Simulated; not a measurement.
# Two states of MnPtO$_{2}$

```xyz
8
Lattice="1.5217 2.6564 -0.0116 -1.5072 2.6480 0.0108 -0.0853 -0.0018 11.6988" Properties=species:S:1:pos:R:3 pbc="T T T"
Pt   -0.0567    1.8842    2.9826
Pt   -0.0856    3.5745    8.8734
Mn   -1.4885    2.7428   11.7026
Mn   -0.0401    0.0043    5.7886
O    -0.0342    1.6346    0.8317
O    -0.1416    3.5827    6.8180
O    -0.0348    1.7647    4.8054
O    -0.0941    3.5592   10.7242
```

Method: r2SCAN, with U_eff = 4.43 eV on Mn d (atomic projectors); PAW, plane waves to 500 eV, 7×7×2 (shifted by 0.5, 0.5, 0 steps) mesh, cold occupations (width 0.1162 eV), atoms fixed.

State A: Mn3 up, Mn4 down (collinear spin). State B: Mn3 up, Mn4 up (collinear spin).

Q: Which state is lower, and how do they differ?

A: State B is lower by 7.3 meV an atom at zero smearing. So small a gap isn't resolved on this mesh where a state is a metal.

```csv
state,free energy (meV/atom),largest moment in a small sphere (μB),net moment (μB/cell),gap on mesh (eV),pressure (GPa),largest force (eV/Å)
A,7.3,3.76,0.11,metal,14.6,5.44
B,0.0,3.77,7.62,metal,14.5,5.60
```

Origin: a cell with some sites substituted, so it need not be a known compound. Caveats: another magnetic order, which this cell may not hold, can open a gap; the k mesh is coarse if the cell is a metal; atoms or cell far from equilibrium.

Timing: of two timed runs behind this (inputs of 8 atoms), the shorter took 2.8 min of wall time and the longer 3.2 min, on one thread (processor not recorded). The program was a development build.
